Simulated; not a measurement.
Level of theory: DFT PBE, scalar-relativistic, plane waves, PAW. Settings: cutoff 420 eV, Γ-centred meshes spaced at most about 0.3 Å⁻¹, and about 0.25 Å⁻¹ or finer for metals (2π included), Gaussian smearing. No spin polarisation.

All energies are static (0 K, no zero-point motion).

Two forms of TaTi₃Si₈ were relaxed alike.

A.

```
CELL_PARAMETERS angstrom
2.40970 -4.14616 0.00000
2.40970 4.14616 0.00000
0.00000 0.00000 8.58306
ATOMIC_POSITIONS crystal
Ti 0.00000 0.50000 0.75041
Ti 0.50000 0.00000 0.24959
Ti 0.00000 0.00000 0.50000
Ta 0.50000 0.50000 0.00000
Si 0.15603 0.33662 0.25281
Si 0.66338 0.84397 0.74719
Si 0.84397 0.66338 0.25281
Si 0.33662 0.15603 0.74719
Si 0.33790 0.66210 0.50000
Si 0.83721 0.16279 0.00000
Si 0.66210 0.33790 0.50000
Si 0.16279 0.83721 0.00000
```

B.

```
CELL_PARAMETERS angstrom
4.14420 -4.29334 0.00000
4.14420 4.29334 0.00000
0.00000 0.00000 4.81741
ATOMIC_POSITIONS crystal
Ti 0.00000 0.00000 0.50000
Ti 0.00000 0.50000 0.75272
Ti 0.50000 0.00000 0.24728
Ta 0.50000 0.50000 0.00000
Si 0.33592 0.33592 0.50000
Si 0.83902 0.83902 0.00000
Si 0.66408 0.66408 0.50000
Si 0.16098 0.16098 0.00000
Si 0.84223 0.33863 0.25461
Si 0.33863 0.84223 0.74539
Si 0.15777 0.66137 0.25461
Si 0.66137 0.15777 0.74539
```

Question: Which arrangement of the elements on these sites is preferred, and by what margin?

Answer: They are level within the accuracy (under 1 meV/atom apart). The two share one framework of sites and differ in which element sits where. A has space group C222 (No. 21), 14.3 Å³/atom and no gap on its mesh; B has space group C222 (No. 21), 14.3 Å³/atom and no gap. Counting Si atoms around Ta and Ti (those within 1.25 times the shortest such distance or 1.15 times the sum of covalent radii, 1.27 where that leaves under three), A and B both have Ta 10, Ti 10. A and B both hold Si–Si bonds in all directions. In A, around Ti on a site of symmetry 2 lie 4 Si at 2.56–2.57 Å, 6 Si at 2.73–2.82 Å, 2 Ta at 3.22 Å and 2 Ti at 3.22 Å; around Ta lie 4 Si at 2.60 Å, 6 Si at 2.76–2.80 Å and 4 Ti at 3.22 Å; around Si on a site of symmetry 1 lie 3 Si at 2.52–2.65 Å, 1 Ti at 2.54 Å, 1 Ta at 2.60 Å, 3 Ti at 2.73–2.82 Å, 2 Si at 2.81–2.87 Å and 4 Si at 3.18–3.24 Å; 3 more sites not described. In B, Ti on a site of symmetry 222 is surrounded by 4 Si at 2.55 Å, 6 Si at 2.75–2.78 Å and 4 Ti at 3.22 Å; around Ta lie 4 Si at 2.60 Å, 6 Si at 2.77–2.81 Å and 4 Ti at 3.21 Å; around Si on a site of symmetry 2 lie 2 Si at 2.54 Å, 2 Ti at 2.57 Å, 3 Si at 2.72–2.81 Å, 2 Ta at 2.77 Å, 1 Ti at 2.78 Å and 4 Si at 3.17–3.24 Å; 3 more sites not described. Both come from invented guesses. Shaken at random and relaxed again, A came back. Shaken at random and relaxed again, B came back. Checks on B: no imaginary mode on a 1×1×2 q mesh.

The k mesh leaves some 4 meV/atom of noise in the energy of each metallic cell. These runs have no spin–orbit coupling, which can matter for Ta.
